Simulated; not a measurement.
Level of theory: DFT PBE, scalar-relativistic, plane waves, PAW. Cutoff 420 eV, Γ-centred meshes of about 0.25 Å⁻¹ or finer for metals and 0.3 Å⁻¹ for insulators (2π included), Gaussian smearing. No spin polarisation.

Relaxed structures of BaPtPbSe3, with energies over the first row. Coordination counts Se atoms around Ba, Pb and Pt (those within 1.25 times the shortest such distance or 1.15 times the sum of covalent radii).

```
#  form                               sites  V (Å³/atom)      coordination  ΔE (meV/atom)
1    Cm  Ba 2a; Pt 2a; Pb 2a; Se 2a, 2a, 2a         31.7  Ba 7, Pt 3, Pb 4              0
2  P3m1  Ba 1b; Pt 1c; Pb 1a; Se 1c, 1b, 1a         27.1  Ba 6, Pt 6, Pb 6             23
```

A further structure, relaxed alike:

```cif
data_structure
_symmetry_space_group_name_H-M 'P4mm'
_symmetry_Int_Tables_number 99
_cell_length_a 4.7416
_cell_length_b 4.7416
_cell_length_c 7.6527
_cell_angle_alpha 90.000
_cell_angle_beta 90.000
_cell_angle_gamma 90.000
_cell_volume 172.06
loop_
_atom_site_label
_atom_site_type_symbol
_atom_site_symmetry_multiplicity
_atom_site_Wyckoff_symbol
_atom_site_fract_x
_atom_site_fract_y
_atom_site_fract_z
_atom_site_occupancy
Ba1 Ba 1 a 0.00000 0.00000 0.31122 1
Pt1 Pt 1 b 0.50000 0.50000 0.86365 1
Pb1 Pb 1 a 0.00000 0.00000 0.76581 1
Se1 Se 2 c 0.50000 0.00000 0.99457 1
Se2 Se 1 b 0.50000 0.50000 0.50384 1
```

Problem. Where does it fall in the ranking, and at what energy?

Solution. It is the highest, 104 meV/atom above row 1, with space group P4mm (No. 99) and 28.7 Å³/atom. Counting Se atoms around Ba, Pb and Pt, this cell has Ba 8, Pt 5, Pb 4 and row 1 has Ba 7, Pt 3, Pb 4. Ba has 4 Se at 3.39 Å, 1 Pb at 3.48 Å and 4 Se at 3.66 Å; Pt is surrounded by 4 Se at 2.57 Å and 1 Se at 2.75 Å; around Pb lie 4 Se at 2.95 Å, 4 Pt at 3.44 Å and 1 Ba at 3.48 Å; Se on a site of symmetry 2mm has 2 Pt at 2.57 Å, 2 Pb at 2.95 Å, 4 Se at 3.35 Å and 2 Ba at 3.39 Å; 1 more site not described.

For metals, differences of a few meV/atom aren't resolved. Spin–orbit coupling, which can matter for Pb and Pt, is left out. Trial moments fell under 0.15 μB along the way in P3m1 and P4mm; another start might hold them. Cells relaxed within their symmetry can be saddle points.

Wall time of the runs with 6 atoms in the input, where recorded: PBE single point (4 runs), 59 s to 1.7 min each on one thread; PBE cell relaxation (3 runs), 4.8 to 13 min each on 1 to 4 threads. They ran on AMD EPYC 7R43 (Zen 3). Launch command of the longest: `dft run input.yaml --threads 4 --pin off --max-ram 10240MiB --backend cpu --events-out ev --progress --plain --runs-dir out`. This isn't a like-for-like benchmark. The hosts were shared, so the times are rough. The program was a development build.
